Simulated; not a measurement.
# TiTe in a distorted rock-salt structure: Hubbard U from linear response, part 2 of 3

Aim: see how the computed U of Ti in TiTe in a distorted rock-salt structure follows the conditions that the steps change.

functionals named at each step; plane waves, U on orthogonalised atomic orbitals unless named otherwise, collinear spin, no spin–orbit coupling.

So far, computed U (eV): step 3 (PBE, q-mesh 2×2×2, from U = 1.5 eV, PBE+U(LR)) 3.85; step 4 (PBE, q-mesh 2×2×2, from U = 3 eV, PBE+U(LR)) 3.59; step 5 (PBE, q-mesh 2×2×2, isotropic strain to volume × 1.08, PBE+U(LR)) 4.39; step 6 (PBEsol, q-mesh 2×2×2, PBEsol+U(LR)) 4.39.

In doubt: warnings of the run leave room for a lower electronic state (steps 12, 13), so energies may not be the lowest and differences between runs may mislead.

## Step 7: PBE, q-mesh 2×2×2, isotropic strain to volume × 0.96

Level of this step: PBE with U on Ti d by linear response, ortho-atomic projectors.

A change of volume alters both the overlap and the screening, so U need not stay put.

The cell differs from that of the last finished run.

Contents of input.yaml:

```yaml
crystal:
  lattice:
    - [-0.0436773005, 5.741769147, 5.741769147]
    - [2.8490459233, 2.8490459233, 5.741769147]
    - [2.8490459233, 5.741769147, 2.8490459233]
  atoms:
    - { symbol: Ti, position: [0.0, 0.0, 0.0], spin: 1.9 }
    - { symbol: Ti, position: [0.5, 0.0, 0.0], spin: -1.9 }
    - { symbol: Te, position: [0.75, 0.5, 0.5] }
    - { symbol: Te, position: [0.25, 0.5, 0.5] }
magnetization:
  spin_polarized: true
kpoints:
  mp_grid: { grid: [6, 6, 6] }
hamiltonian:
  xc: pbe
  hubbard:
    sites: [{ species: Ti, l: d, u_eff: linear-response }]
    projectors: ortho-atomic
    lr: { qmesh: [2, 2, 2] }
scf:
  occupations: { method: fermi_dirac, width: 0.05 }
output:
  eigenvalues: true
```

Command:

```sh
dft run input.yaml --threads 4 --pin off --max-ram 8192MiB --backend cpu --events-out ev --progress --plain --runs-dir out
```

Numbers of over 12 decimals in the logs are rounded to 6 here.

Output:

```text
[...]
LR-U cycle 1: input U_eff = [0.000, 0.000] eV
Crystal: 4 atoms, lattice volume = 95.727 Å³
Basis set: ecut = 420 eV, 1865 PW (Γ), FFT grids on a1−a3, a2−a3, a3
Bands: 36, of which v1, the nominal top of the filled ones, is band 28 counted from 1 (27 counted from 0)
Symmetry: 12 space group operations
[...]
k-points: 32 of 216
[...]
k-point 1 ↑: bands = [... 24 lower, 9.5143, 10.1244, 10.5913, 10.8765, 13.7068, 14.1488, 14.2744, 14.5690, ... 4 higher]
  k-point 2 ↑: bands = [... 24 lower, 9.3111, 9.6130, 9.8362, 10.7236, 13.6529, 14.1739, 14.2640, 14.7183, ... 4 higher]
  k-point 31 ↓: bands = [... 24 lower, 10.1439, 10.1439, 10.1625, 10.1625, 13.5734, 14.1631, 14.8353, 14.8353, ... 4 higher]
Occupation matrices written to <dir>
[key lines of the parts left out:]
SCF converged after 19 iterations
Magnetization: 0.0000 μB (28.0000 up, 28.0000 down)
Free energy (F): -18956.360492 eV
Fermi energy:    12.320821 eV
```

Run time: 1.7 min. Hardware: 4 threads of Arm Neoverse V2, shared host; peak memory 1.4 GiB; 6.8 min of CPU time.

Site by site:

| site | electrons | χ₀ (1/eV) | χ (1/eV) | U (eV) |
| --- | --- | --- | --- | --- |
| Ti1 | 3.022 | -3.025 | -0.2121 | 4.38 |
| Ti2 | 3.022 | -3.025 | -0.2121 | 4.38 |

For Ti1 the on-site elements alone give 1/χ₀ − 1/χ = 4.39 eV, the inverses of the full matrices 4.27 eV, and the program reports 4.38 eV, after an interpolation towards a dense mesh that it makes on unshifted meshes and on single cells of several shells. The state, moments and gap printed next belong to the closing SCF at this U.

Numbers from this step:

```
magnetization  : 0 μB
final state    : antiferromagnetic
largest moment : 1.692 μB
```

U on Ti is 4.38 eV here against 4.39 eV (-0.2 %) in the run that differs in the volume alone (PBE, q-mesh 2×2×2, isotropic strain to volume × 1.08), at 0.98 times its CPU time.

## Step 8: PBE, q-mesh 2×2×2, isotropic strain to volume × 0.92

A change of volume alters both the overlap and the screening, so U need not stay put.

The cell differs from that of the last finished run.

input.yaml: that of step 7 with these lines changed.

```diff
@@ -2,5 +2,5 @@
   lattice:
-    - [-0.0436773005, 5.741769147, 5.741769147]
-    - [2.8490459233, 2.8490459233, 5.741769147]
-    - [2.8490459233, 5.741769147, 2.8490459233]
+    - [-0.0430620453, 5.6608883855, 5.6608883855]
+    - [2.8089131701, 2.8089131701, 5.6608883855]
+    - [2.8089131701, 5.6608883855, 2.8089131701]
   atoms:
```

Output:

```text
[...]
LR-U cycle 1: input U_eff = [0.000, 0.000] eV
Crystal: 4 atoms, lattice volume = 91.738 Å³
Basis set: ecut = 420 eV, 1779 PW (Γ)
Bands: 36, of which v1, the nominal top of the filled ones, is band 28 counted from 1 (27 counted from 0)
Symmetry: 12 space group operations
[...]
k-points: 32 of 216
[...]
Starting moments: Σ|m| = 3.8 μB on 2 of 4 sites
[...]
k-point 1 ↑: bands = [... 24 lower, 10.1329, 10.8508, 11.2275, 11.5531, 14.3270, 14.8319, 14.9542, 15.2455, ... 4 higher]
  k-point 2 ↑: bands = [... 24 lower, 9.9034, 10.3087, 10.4202, 11.4120, 14.2999, 14.8567, 14.9415, 15.4023, ... 4 higher]
  k-point 31 ↓: bands = [... 24 lower, 10.7684, 10.7684, 10.7857, 10.7857, 14.2183, 14.8191, 15.5263, 15.5263, ... 4 higher]
Occupation matrices written to <dir>
[key lines of the parts left out:]
SCF converged after 24 iterations
Magnetization: 0.0000 μB (28.0000 up, 28.0000 down)
Free energy (F): -18956.055636 eV
Fermi energy:    13.011361 eV
```

Wall time 2.7 min (4 threads); peak memory 1.4 GiB; 11 min of CPU time.

Site by site:

| site | electrons | χ₀ (1/eV) | χ (1/eV) | U (eV) |
| --- | --- | --- | --- | --- |
| Ti1 | 3.071 | -2.814 | -0.2114 | 4.36 |
| Ti2 | 3.071 | -2.814 | -0.2114 | 4.36 |

For Ti1 the on-site elements alone give 1/χ₀ − 1/χ = 4.37 eV, the inverses of the full matrices 4.26 eV, and the program reports 4.36 eV, after an interpolation towards a dense mesh that it makes on unshifted meshes and on single cells of several shells. The state, moments and gap printed next belong to the closing SCF at this U.

Numbers from this step:

| Item | Value |
| --- | --- |
| magnetization | 0 μB |
| final state | antiferromagnetic |
| largest moment | 1.667 μB |

U on Ti is 4.36 eV here against 4.38 eV (-0.3 %) in the run that differs in the volume alone (PBE, q-mesh 2×2×2, isotropic strain to volume × 0.96), at 1.6 times its CPU time.

## Step 9: PBE, q-mesh 2×2×2, from U = 6 eV

The response is now measured on a state that already has a U. Where the value that comes out equals the one put in, U is self-consistent.

input.yaml, the sections that differ from step 8:

```yaml
crystal:
  lattice:
    - [-0.044275694, 5.820433294, 5.820433294]
    - [2.8880788, 2.8880788, 5.820433294]
    - [2.8880788, 5.820433294, 2.8880788]
  atoms:
    - { symbol: Ti, position: [0.0, 0.0, 0.0], spin: 1.9 }
    - { symbol: Ti, position: [0.5, 0.0, 0.0], spin: -1.9 }
    - { symbol: Te, position: [0.75, 0.5, 0.5] }
    - { symbol: Te, position: [0.25, 0.5, 0.5] }
hamiltonian:
  xc: pbe
  hubbard:
    sites: [{ species: Ti, l: d, u_eff: linear-response, starting_u: 6.0 }]
    projectors: ortho-atomic
    lr: { qmesh: [2, 2, 2] }
# magnetization, kpoints, scf, output: as in step 8
```

Output:

```text
[...]
LR-U cycle 1: input U_eff = [6.000, 6.000] eV
Crystal: 4 atoms, lattice volume = 99.716 Å³
Basis set: ecut = 420 eV, 1925 PW (Γ), FFT grids on a1−a3, a2−a3, a3
Bands: 36, of which v1, the nominal top of the filled ones, is band 28 counted from 1 (27 counted from 0)
Symmetry: 12 space group operations
[...]
k-points: 32 of 216
[...]
k-point 1 ↑: bands = [... 24 lower, 9.0878, 9.7628, 9.8931, 10.3010, 12.6806, 13.2118, 13.3284, 13.6021, ... 4 higher]
  k-point 2 ↑: bands = [... 24 lower, 8.6982, 9.1143, 9.4861, 10.3360, 12.7248, 13.2286, 13.3107, 13.7936, ... 4 higher]
  k-point 31 ↓: bands = [... 24 lower, 9.4708, 9.4708, 9.6058, 9.6058, 12.5733, 13.2204, 13.8909, 13.8909, ... 4 higher]
Occupation matrices written to <dir>
[key lines of the parts left out:]
SCF converged after 20 iterations
Magnetization: 0.0000 μB (28.0000 up, 28.0000 down)
Free energy (F): -18957.404192 eV
Fermi energy:    11.539741 eV
```

It took 75 s on 4 threads; peak memory 1.4 GiB.

The response of each shell:

| site | electrons | χ₀ (1/eV) | χ (1/eV) | U (eV) |
| --- | --- | --- | --- | --- |
| Ti1 | 2.593 | -0.1771 | -0.1128 | 3.21 |
| Ti2 | 2.593 | -0.1771 | -0.1128 | 3.21 |

For Ti1 the on-site elements alone give 1/χ₀ − 1/χ = 3.22 eV, the inverses of the full matrices 3.20 eV, and the program reports 3.21 eV, after an interpolation towards a dense mesh that it makes on unshifted meshes and on single cells of several shells. The state, moments and gap printed next belong to the closing SCF at this U.

This step gave:

* magnetization: 0 μB
* final state: antiferromagnetic
* largest moment: 1.691 μB

U on Ti is 3.21 eV here against 3.59 eV (-10 %) in the run that differs in the starting U alone (PBE, q-mesh 2×2×2, from U = 3 eV), at 0.77 times its CPU time.

## Step 10: LDA, q-mesh 2×2×2

U mends what the functional lacks, so it depends on the functional.

input.yaml: that of step 9 with these lines changed.

```diff
@@ -15,5 +15,5 @@
 hamiltonian:
-  xc: pbe
+  xc: lda
   hubbard:
-    sites: [{ species: Ti, l: d, u_eff: linear-response, starting_u: 6.0 }]
+    sites: [{ species: Ti, l: d, u_eff: linear-response }]
     projectors: ortho-atomic
```

Output:

```text
[...]
LR-U cycle 1: input U_eff = [0.000, 0.000] eV
Crystal: 4 atoms, lattice volume = 99.716 Å³
Basis set: ecut = 420 eV, 1925 PW (Γ), FFT grids on a1−a3, a2−a3, a3
Bands: 36, of which v1, the nominal top of the filled ones, is band 28 counted from 1 (27 counted from 0)
Symmetry: 12 space group operations
[...]
k-points: 32 of 216
[...]
k-point 1 ↑: bands = [... 24 lower, 8.7017, 9.2573, 9.6797, 9.9532, 12.6360, 13.0468, 13.1599, 13.4828, ... 4 higher]
  k-point 2 ↑: bands = [... 24 lower, 8.4601, 8.8411, 8.9601, 9.8241, 12.5932, 13.0620, 13.1206, 13.6176, ... 4 higher]
  k-point 31 ↓: bands = [... 24 lower, 9.2782, 9.2782, 9.3050, 9.3050, 12.4932, 13.1337, 13.6234, 13.6234, ... 4 higher]
Occupation matrices written to <dir>
[key lines of the parts left out:]
SCF converged after 20 iterations
Magnetization: 0.0000 μB (28.0000 up, 28.0000 down)
Free energy (F): -18551.525404 eV
Fermi energy:    11.286882 eV
```

Elapsed: 1.9 min, on 4 threads; peak memory 1.4 GiB; 7.6 min of CPU time.

Bare and screened response, and U:

| site | electrons | χ₀ (1/eV) | χ (1/eV) | U (eV) |
| --- | --- | --- | --- | --- |
| Ti1 | 3.007 | -3.494 | -0.2129 | 4.40 |
| Ti2 | 3.007 | -3.494 | -0.2129 | 4.40 |

For Ti1 the on-site elements alone give 1/χ₀ − 1/χ = 4.41 eV, the inverses of the full matrices 4.30 eV, and the program reports 4.40 eV, after an interpolation towards a dense mesh that it makes on unshifted meshes and on single cells of several shells. The state, moments and gap printed next belong to the closing SCF at this U.

Read from the output:

- magnetization: 0 μB
- final state: antiferromagnetic
- largest moment: 1.716 μB

U on Ti is 4.40 eV here against 4.39 eV (+0.3 %) in the run that differs in the functional alone (PBEsol, q-mesh 2×2×2), at 1.1 times its CPU time.

The run warns that the state on which the response was measured is in doubt.

## Step 11: PBE, q-mesh 2×2×2, from U = 4.5 eV

The response is now measured on a state that already has a U. Where the value that comes out equals the one put in, U is self-consistent.

input.yaml: that of step 10 with these lines changed.

```diff
@@ -15,5 +15,5 @@
 hamiltonian:
-  xc: lda
+  xc: pbe
   hubbard:
-    sites: [{ species: Ti, l: d, u_eff: linear-response }]
+    sites: [{ species: Ti, l: d, u_eff: linear-response, starting_u: 4.5 }]
     projectors: ortho-atomic
```

Output:

```text
[...]
LR-U cycle 1: input U_eff = [4.500, 4.500] eV
Crystal: 4 atoms, lattice volume = 99.716 Å³
Basis set: ecut = 420 eV, 1925 PW (Γ), FFT grids on a1−a3, a2−a3, a3
Bands: 36, of which v1, the nominal top of the filled ones, is band 28 counted from 1 (27 counted from 0)
Symmetry: 12 space group operations
[...]
k-points: 32 of 216
[...]
k-point 1 ↑: bands = [... 24 lower, 9.0439, 9.7088, 9.9073, 10.2850, 12.7491, 13.2570, 13.3759, 13.6553, ... 4 higher]
  k-point 2 ↑: bands = [... 24 lower, 8.7087, 9.1338, 9.4131, 10.2867, 12.7779, 13.2769, 13.3588, 13.8371, ... 4 higher]
  k-point 31 ↓: bands = [... 24 lower, 9.4913, 9.4913, 9.5772, 9.5772, 12.6351, 13.2728, 13.9268, 13.9268, ... 4 higher]
Occupation matrices written to <dir>
[key lines of the parts left out:]
SCF converged after 18 iterations
Magnetization: 0.0000 μB (28.0000 up, 28.0000 down)
Free energy (F): -18957.272225 eV
Fermi energy:    11.556309 eV
```

Wall time 79 s (4 threads); peak memory 1.4 GiB; 5.1 min of CPU time.

Site by site:

| site | electrons | χ₀ (1/eV) | χ (1/eV) | U (eV) |
| --- | --- | --- | --- | --- |
| Ti1 | 2.675 | -0.2186 | -0.1255 | 3.39 |
| Ti2 | 2.675 | -0.2186 | -0.1255 | 3.39 |

For Ti1 the on-site elements alone give 1/χ₀ − 1/χ = 3.40 eV, the inverses of the full matrices 3.38 eV, and the program reports 3.39 eV, after an interpolation towards a dense mesh that it makes on unshifted meshes and on single cells of several shells. The state, moments and gap printed next belong to the closing SCF at this U.

This step gave:

* magnetization: 0 μB
* final state: antiferromagnetic
* largest moment: 1.695 μB

U on Ti is 3.39 eV here against 3.21 eV (+6 %) in the run that differs in the starting U alone (PBE, q-mesh 2×2×2, from U = 6 eV), at 1.1 times its CPU time.

## Step 12: PBE, q-mesh 2×2×2, no spin

The response belongs to the state on which it is measured, so another spin state can give another U.

Contents of input.yaml:

```yaml
crystal:
  lattice:
    - [-0.044275694, 5.820433294, 5.820433294]
    - [2.8880788, 2.8880788, 5.820433294]
    - [2.8880788, 5.820433294, 2.8880788]
  atoms:
    - { symbol: Ti, position: [0.0, 0.0, 0.0] }
    - { symbol: Ti, position: [0.5, 0.0, 0.0] }
    - { symbol: Te, position: [0.75, 0.5, 0.5] }
    - { symbol: Te, position: [0.25, 0.5, 0.5] }
kpoints:
  mp_grid: { grid: [6, 6, 6] }
hamiltonian:
  xc: pbe
  hubbard:
    sites: [{ species: Ti, l: d, u_eff: linear-response }]
    projectors: ortho-atomic
    lr: { qmesh: [2, 2, 2] }
scf:
  occupations: { method: fermi_dirac, width: 0.05 }
output:
  eigenvalues: true
magnetization:
  spin_polarized: false
```

Output:

```text
[...]
davidson cushion auto → on  (block headroom 6 < Hubbard manifold empty extent 8; pin scf.eigensolver.cushion to override)
LR-U cycle 1: input U_eff = [0.000, 0.000] eV
Crystal: 4 atoms, lattice volume = 99.716 Å³
Basis set: ecut = 420 eV, 1925 PW (Γ), FFT grids on a1−a3, a2−a3, a3
Bands: 34, of which v1, the nominal top of the filled ones, is band 28 counted from 1 (27 counted from 0)
Symmetry: 24 space group operations
[...]
k-point 0: bands = [... 24 lower, 10.4747, 10.4747, 10.5120, 10.9632, 12.2149, 12.2149, 13.1337, 13.1337, ... 2 higher]
  k-point 1: bands = [... 24 lower, 9.3718, 9.9217, 10.3652, 10.7986, 12.4518, 12.7946, 13.4740, 13.5555, ... 2 higher]
  k-point 2: bands = [... 24 lower, 8.7918, 9.2265, 10.3275, 10.5931, 12.8592, 12.9234, 13.1447, 13.2282, ... 2 higher]
  k-point 31: bands = [... 24 lower, 9.3611, 9.3611, 10.4971, 10.4971, 13.3165, 13.3165, 13.3165, 13.3165, ... 2 higher]
Occupation matrices written to <dir>
[key lines of the parts left out:]
SCF converged after 7 iterations
Free energy (F): -18953.699158 eV
Fermi energy:    11.682878 eV
```

The job ended after 58 s (4 threads; peak memory 0.86 GiB; 3.8 min of CPU time).

Bare and screened response, and U:

| site | electrons | χ₀ (1/eV) | χ (1/eV) | U (eV) |
| --- | --- | --- | --- | --- |
| Ti1 and 1 alike | 3.021 | -3.751 | -0.2164 | 4.35 |

For Ti1 the on-site elements alone give 1/χ₀ − 1/χ = 4.35 eV, the inverses of the full matrices 4.25 eV, and the program reports 4.35 eV, after an interpolation towards a dense mesh that it makes on unshifted meshes and on single cells of several shells. The state, moments and gap printed next belong to the closing SCF at this U.

Numbers from this step:

```
magnetization : 0 μB
final state   : non-magnetic
```

U on Ti is 4.35 eV. No earlier run differs from this one in a single respect, so no shift is read off.

Spin is switched off in this run, so a non-magnetic state is imposed, not found.

The run warns that the state on which the response was measured is in doubt.

## Step 13: PBE, q-mesh 2×2×2, parallel moments

The response belongs to the state on which it is measured, so another spin state can give another U.

input.yaml, the sections that differ from step 12:

```yaml
crystal:
  lattice:
    - [-0.044275694, 5.820433294, 5.820433294]
    - [2.8880788, 2.8880788, 5.820433294]
    - [2.8880788, 5.820433294, 2.8880788]
  atoms:
    - { symbol: Ti, position: [0.0, 0.0, 0.0], spin: 1.9 }
    - { symbol: Ti, position: [0.5, 0.0, 0.0], spin: 1.9 }
    - { symbol: Te, position: [0.75, 0.5, 0.5] }
    - { symbol: Te, position: [0.25, 0.5, 0.5] }
magnetization:
  spin_polarized: true
# kpoints, hamiltonian, scf, output: as in step 12
```

Output:

```text
[...]
LR-U cycle 1: input U_eff = [0.000, 0.000] eV
Crystal: 4 atoms, lattice volume = 99.716 Å³
Basis set: ecut = 420 eV, 1925 PW (Γ), FFT grids on a1−a3, a2−a3, a3
Bands: 36, of which v1, the nominal top of the filled ones, is band 28 counted from 1 (27 counted from 0)
Symmetry: 24 space group operations
[...]
k-points: 32 of 216
[...]
k-point 1 ↑: bands = [... 24 lower, 8.5545, 9.0849, 9.3022, 9.5818, 9.9496, 10.3335, 12.9166, 13.2698, ... 4 higher]
  k-point 2 ↑: bands = [... 24 lower, 8.6145, 8.6415, 9.1349, 9.2742, 9.5109, 10.3477, 12.9676, 13.3210, ... 4 higher]
  k-point 111 ↓: bands = [... 24 lower, 9.5979, 9.5979, 13.6020, 13.6020, 14.3674, 14.3674, 14.3675, 14.3675, ... 4 higher]
Occupation matrices written to <dir>
[key lines of the parts left out:]
SCF converged after 2 iterations
Magnetization: 4.0000 μB (30.0000 up, 26.0000 down)
Free energy (F): -18956.574320 eV
Fermi energy:    11.532084 eV
```

Wall time 7.6 min (4 threads); peak memory 2.4 GiB; 30 min of CPU time.

Bare and screened response, and U:

| site | electrons | χ₀ (1/eV) | χ (1/eV) | U (eV) |
| --- | --- | --- | --- | --- |
| Ti1 and 1 alike | 2.987 | -3.682 | -0.2167 | 4.33 |

For Ti1 the on-site elements alone give 1/χ₀ − 1/χ = 4.34 eV, the inverses of the full matrices 4.22 eV, and the program reports 4.33 eV, after an interpolation towards a dense mesh that it makes on unshifted meshes and on single cells of several shells. The state, moments and gap printed next belong to the closing SCF at this U.

This step gave:

```yaml
magnetization: 4 μB
final_state: ferromagnetic
largest_moment: 1.708 μB
```

U on Ti is 4.33 eV here against 4.35 eV (-0.3 %) in the run that differs in the spin state alone (PBE, q-mesh 2×2×2, no spin), at 7.9 times its CPU time.

The run warns that the state on which the response was measured is in doubt.

## Step 14: PBE, q-mesh 2×2×2, isotropic strain to volume × 1.04

A change of volume alters both the overlap and the screening, so U need not stay put.

The cell differs from that of the last finished run.

input.yaml, the sections that differ from step 13:

```yaml
crystal:
  lattice:
    - [-0.0448583357, 5.8970267261, 5.8970267261]
    - [2.9260841952, 2.9260841952, 5.8970267261]
    - [2.9260841952, 5.8970267261, 2.9260841952]
  atoms:
    - { symbol: Ti, position: [0.0, 0.0, 0.0], spin: 1.9 }
    - { symbol: Ti, position: [0.5, 0.0, 0.0], spin: -1.9 }
    - { symbol: Te, position: [0.75, 0.5, 0.5] }
    - { symbol: Te, position: [0.25, 0.5, 0.5] }
# magnetization, kpoints, hamiltonian, scf, output: as in step 13
```

Output:

```text
[...]
LR-U cycle 1: input U_eff = [0.000, 0.000] eV
Crystal: 4 atoms, lattice volume = 103.704 Å³
Basis set: ecut = 420 eV, 1973 PW (Γ), FFT grids on a1−a3, a2−a3, a3
Bands: 36, of which v1, the nominal top of the filled ones, is band 28 counted from 1 (27 counted from 0)
Symmetry: 12 space group operations
[...]
k-points: 32 of 216
[...]
k-point 1 ↑: bands = [... 24 lower, 8.4431, 8.8419, 9.4565, 9.6756, 12.5801, 12.9257, 13.0419, 13.3654, ... 4 higher]
  k-point 2 ↑: bands = [... 24 lower, 8.2630, 8.3565, 8.8058, 9.5094, 12.4773, 12.9296, 13.0423, 13.5063, ... 4 higher]
  k-point 31 ↓: bands = [... 24 lower, 9.0191, 9.0191, 9.0812, 9.0812, 12.4102, 12.9800, 13.4879, 13.4879, ... 4 higher]
Occupation matrices written to <dir>
[key lines of the parts left out:]
SCF converged after 19 iterations
Magnetization: 0.0000 μB (28.0000 up, 28.0000 down)
Free energy (F): -18956.732782 eV
Fermi energy:    11.018112 eV
```

Wall time 1.7 min (4 threads); peak memory 1.4 GiB; 6.7 min of CPU time.

Bare and screened response, and U:

| site | electrons | χ₀ (1/eV) | χ (1/eV) | U (eV) |
| --- | --- | --- | --- | --- |
| Ti1 | 2.940 | -3.460 | -0.2136 | 4.39 |
| Ti2 | 2.940 | -3.460 | -0.2136 | 4.39 |

For Ti1 the on-site elements alone give 1/χ₀ − 1/χ = 4.39 eV, the inverses of the full matrices 4.27 eV, and the program reports 4.39 eV, after an interpolation towards a dense mesh that it makes on unshifted meshes and on single cells of several shells. The state, moments and gap printed next belong to the closing SCF at this U.

Numbers from this step:

| Property | Result |
| --- | --- |
| magnetization | 0 μB |
| final state | antiferromagnetic |
| largest moment | 1.734 μB |

U on Ti is 4.39 eV here against 4.36 eV (+0.6 %) in the run that differs in the volume alone (PBE, q-mesh 2×2×2, isotropic strain to volume × 0.92), at 0.63 times its CPU time.

(Part 2 of 3 ends here.)

[Logs and program files are shortened in this print: banners, set-up blocks, solver, clock and traceback lines can be left out without a mark of their own.]

[Logs are printed without paths, hosts, clocks, repeated set-up lines and the standing remarks that a program may print on its own settings, such as how far it seeks lower states.]

[Hosts, paths, dates, database ids (printed as entryN), source tags and the programs' standing remarks are cut or masked in the printed files.]

[Where a cell is said to come from a database of computed structures, the database is the Materials Project.]
